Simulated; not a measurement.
Input and output of a relaxation of cell and atoms on ZrSn2O4 on the sites of CdGa2S4 (No. 82) (a plane-wave code, PBEsol). The start is a rough guess from atomic radii.

input.yaml:
```yaml
crystal:
  lattice:
    - [-2.43704408, 2.43704408, 4.46025169]
    - [2.43704408, -2.43704408, 4.46025169]
    - [2.43704408, 2.43704408, -4.46025169]
  atoms:
    - { symbol: Zr, position: [0.0, 0.0, 0.0] }
    - { symbol: Sn, position: [0.25, 0.75, 0.5] }
    - { symbol: Sn, position: [0.5, 0.5, 0.0] }
    - { symbol: O, position: [0.1371777, 0.59704447, 0.00535237] }
    - { symbol: O, position: [0.86817467, 0.8628223, 0.45986677] }
    - { symbol: O, position: [0.40295553, 0.4083079, 0.54013323] }
    - { symbol: O, position: [0.5916921, 0.13182533, 0.99464763] }
kpoints:
  mp_grid: { grid: [6, 6, 6] }
hamiltonian:
  xc: pbesol
scf:
  occupations: { method: fermi_dirac, width: 0.03 }
relax:
  f_tol: 0.01
  cell: {}
  max_steps: 120
```

Run as `dft run input.yaml --threads 4 --pin off --max-ram 4608MiB --backend cpu --events-out ev --progress --plain --runs-dir out`. It took 82 s on 4 threads of Arm Neoverse V1, with other jobs on the host, load about 0.4 per core; peak host memory 0.57 GiB.

Abridged output:
```
Pseudopotential: Zr, paw, valence charge 12, recommended cutoff 420 eV (normal)
Pseudopotential: Sn, paw, valence charge 14, recommended cutoff 420 eV (normal)
Pseudopotential: O, paw, valence charge 6, recommended cutoff 420 eV (normal)
Functional definition: PBEsol
Crystal: 7 atoms, lattice volume = 105.961 Å³
Basis set: ecut = 420 eV, 2067 PW (Γ)
Bands: 39, of which v1, the nominal top of the filled ones, is band 32 counted from 1 (31 counted from 0)
Symmetry: 4 space group operations
Space group: I-4 (ITA 82)
k-points: 36 of 216 (time reversal used)
relax step 1: F+E_penalty+E_count = -18268.29991750 eV  max|allowed force component| = 2.770e0 eV/Å  Δτ_max = 0.0000 Å  P = +16.398 GPa  Ω = 105.961 Å³
relax step 2: F+E_penalty+E_count = -18270.55396108 eV  max|allowed force component| = 2.411e0 eV/Å  Δτ_max = 0.1653 Å  P = +6.247 GPa  Ω = 118.547 Å³
relax step 3: F+E_penalty+E_count = -18272.56204428 eV  max|allowed force component| = 8.300e-1 eV/Å  Δτ_max = 0.1980 Å  P = +7.453 GPa  Ω = 125.791 Å³
relax step 4: F+E_penalty+E_count = -18272.64673738 eV  max|allowed force component| = 1.156e0 eV/Å  Δτ_max = 0.1631 Å  P = +2.359 GPa  Ω = 141.265 Å³
relax step 5: F+E_penalty+E_count = -18272.82839530 eV  max|allowed force component| = 4.921e-1 eV/Å  Δτ_max = 0.1718 Å  P = +0.275 GPa  Ω = 136.369 Å³
relax step 6: F+E_penalty+E_count = -18272.85299044 eV  max|allowed force component| = 1.860e-1 eV/Å  Δτ_max = 0.1276 Å  P = -2.457 GPa  Ω = 142.292 Å³
relax step 7: F+E_penalty+E_count = -18272.89448793 eV  max|allowed force component| = 2.164e-2 eV/Å  Δτ_max = 0.0379 Å  P = +0.435 GPa  Ω = 137.727 Å³
[…]
relax step 15: F+E_penalty+E_count = -18273.45055065 eV  max|allowed force component| = 2.086e-3 eV/Å  Δτ_max = 0.0000 Å  P = +0.197 GPa  Ω = 150.035 Å³  (SCF on a basis re-selected at this cell)
relax step 16: F+E_penalty+E_count = -18273.45831900 eV  max|allowed force component| = 1.044e-2 eV/Å  Δτ_max = 0.0178 Å  P = -0.058 GPa  Ω = 151.234 Å³
relax step 17: F+E_penalty+E_count = -18273.45888298 eV  max|allowed force component| = 2.631e-3 eV/Å  Δτ_max = 0.0012 Å  P = -0.020 GPa  Ω = 151.071 Å³
relax step 18: F+E_penalty+E_count = -18273.46328518 eV  max|allowed force component| = 2.064e-3 eV/Å  Δτ_max = 0.0000 Å  P = -0.003 GPa  Ω = 151.071 Å³  (SCF on a basis re-selected at this cell)
relax step 19: F+E_penalty+E_count = -18273.46349650 eV  max|allowed force component| = 9.174e-4 eV/Å  Δτ_max = 0.0028 Å  P = -0.004 GPa  Ω = 151.147 Å³
relax step 20: F+E_penalty+E_count = -18273.46367279 eV  max|allowed force component| = 8.796e-4 eV/Å  Δτ_max = 0.0000 Å  P = -0.004 GPa  Ω = 151.147 Å³  (SCF on a basis re-selected at this cell)
SCF converged after 6 iterations
Free energy (F): -18273.463673 eV
Fermi energy:    6.457343 eV
--- Stress (GPa, compression-positive) ---
       -0.017655       0.000000       0.000000
        0.000000      -0.017655       0.000000
        0.000000       0.000000       0.023825
  P = ⅓ Tr σ = -0.0038 GPa (-0.038 kbar)
--- Relaxed structure (16 steps of the walk, 16 accepted, 4 SCFs on fresh bases) ---
  F+E_penalty+E_count = -18273.46367279 eV   max|allowed force component| = 8.796e-4 eV/Å
  cell:  # Å, volume = 151.1472 Å³
    - [-2.607464, 2.607464, 5.557807]
    - [2.607464, -2.607464, 5.557807]
    - [2.607464, 2.607464, -5.557807]
  atoms:
    - { symbol: Zr, position: [0.000000, 0.000000, 0.000000] }
    - { symbol: Sn, position: [0.250000, 0.750000, 0.500000] }
    - { symbol: Sn, position: [0.500000, 0.500000, 0.000000] }
    - { symbol: O, position: [0.157693, 0.717323, 0.071439] }
    - { symbol: O, position: [0.913746, 0.842307, 0.559630] }
    - { symbol: O, position: [0.282677, 0.354117, 0.440370] }
    - { symbol: O, position: [0.645883, 0.086254, 0.928561] }
```

In 16 steps the volume changed by +42.6 %; between the first SCF and the last, each on a basis chosen for its cell, the energy fell by 738 meV an atom. Final cell: the symmetry is I-4 (No. 82, tetragonal); conventional cell a = 5.215 Å, c = 11.116 Å, 21.59 Å³ an atom. Zr is surrounded by 4 O at 1.97 Å; Sn is surrounded by 4 O at 2.32 Å; Sn is surrounded by 4 O at 2.35 Å; O is surrounded by 1 Zr at 1.97 Å and 2 Sn at 2.32–2.35 Å.

Note: simulated data, non-magnetic, for a generated structure that need not be the stable one.
